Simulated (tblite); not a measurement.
# How the settings of tblite move a run on MgO

Simulated with tblite 0.8.0. This is a test of settings. The cell was built from a prototype and was relaxed with r2SCAN in plane waves (unnamed code). Not every such cell is a known phase. All runs are without spin polarisation.

It is hexagonal, P6_3mc (No. 186); a = 3.288 Å, c = 5.034 Å in the conventional setting, 11.79 Å³ an atom. Mg has 4 O at 1.97–1.99 Å; O has 4 Mg at 1.97–1.99 Å.

The base run uses GFN2-xTB on a cluster of 72 atoms.

```python
import json
from ase import Atoms
from ase.build import make_supercell
from ase.units import Bohr, GPa, Hartree
from tblite.interface import Calculator

atoms = Atoms(['Mg', 'Mg', 'O', 'O'],
              cell=[[3.28821717, 0.0, 0.0], [-1.64410859, 2.8476796, 0.0], [0.0, 0.0, 5.03436646]],
              scaled_positions=[[0.333333333, 0.666666667, -0.009838512], [0.666666667, 0.333333333, 0.490161488], [0.333333333, 0.666666667, 0.384838512], [0.666666667, 0.333333333, 0.884838512]],
              pbc=True)
cluster = make_supercell(atoms, [[3, 0, 0], [0, 3, 0], [0, 0, 2]])
calc = Calculator('GFN2-xTB', cluster.numbers, cluster.positions / Bohr, lattice=cluster.cell[:] / Bohr, periodic=cluster.pbc)
calc.set('temperature', 0.02 / Hartree)
calc.set('max-iter', 150)
res = calc.singlepoint()
levels = res.get('orbital-energies') * Hartree
nv = round(res.get('orbital-occupations').sum() / 2)
cells = len(cluster) // len(atoms)
out = {'energy_per_cell': res.get('energy') * Hartree / cells, 'homo': levels[nv - 1], 'lumo': levels[nv],
       'stress': (-res.get('virial') * Hartree / cluster.get_volume() / GPa).tolist(), 'charges': res.get('charges')[:len(atoms)].tolist(), 'electrons': 2 * nv / cells}
json.dump(out, open('results.json', 'w'))
for key, value in out.items():
    print(key, value)
```

Command: `python run.py`. It took 19 s on 1 thread of Intel(R) Xeon(R) Platinum 8488C (Sapphire Rapids) (shared host), peak memory 0.12 GiB.

It converged with a gap of 1.04 eV and a pressure of -32.04 GPa (positive in compression). xTB was fitted to molecules, so gaps, charges and pressures of solids can be far off.

Each further run moved one setting: accuracy (scale of the thresholds); temperature (electronic temperature in eV); mixer-damping (damping of the charge mixer); max-iter (limit on cycles); cluster (size of the cluster in conventional cells). Changes are from the base run, which isn't itself converged in every setting; energies of another Hamiltonian, functional, basis or charge aren't compared, and those at a high electronic temperature are mostly its entropy term.

```json
{"setting": "accuracy = 0.01", "how it ended": "converged", "gap change (eV)": "0.00", "energy change (meV/atom)": "0.0", "pressure change (GPa)": "0.00", "time (s)": "27"}
{"setting": "temperature = 0.1", "how it ended": "converged", "gap change (eV)": "0.00", "energy change (meV/atom)": "-0.1", "pressure change (GPa)": "0.03", "time (s)": "17"}
{"setting": "mixer-damping = 0.7", "how it ended": "converged", "gap change (eV)": "0.00", "energy change (meV/atom)": "0.0", "pressure change (GPa)": "0.00", "time (s)": "16"}
{"setting": "max-iter = 5 (poor on purpose)", "how it ended": "not converged", "gap change (eV)": "–", "energy change (meV/atom)": "–", "pressure change (GPa)": "–", "time (s)": "9.1"}
{"setting": "cluster = 1x1x1 (poor on purpose)", "how it ended": "converged", "gap change (eV)": "0.16", "energy change (meV/atom)": "569.7", "pressure change (GPa)": "-2.90", "time (s)": "1.1"}
```

accuracy = 0.01 changes nothing that matters here. temperature = 0.1 changes nothing that matters here. mixer-damping = 0.7 changes nothing that matters here. With max-iter = 5 the cycle ended unconverged.

The end of the log, shortened, for max-iter = 5:

```
------------------------------------------------------------
  cycle        total energy    energy error   density error
------------------------------------------------------------
      1     -151.5531685955  -1.5177688E+02   5.3301149E-01
      2     -169.5687002315  -1.8015532E+01   1.9413052E-01
      3     -170.6438517107  -1.0751515E+00   1.7715743E-01
      4     -170.9014865100  -2.5763480E-01   1.1825252E-01
      5     -171.7394402880  -8.3795378E-01   2.2162452E-01
------------------------------------------------------------
 total:                                   8.585 sec
tblite.exceptions.TBLiteRuntimeError: SCF not converged in 5 cycles
```
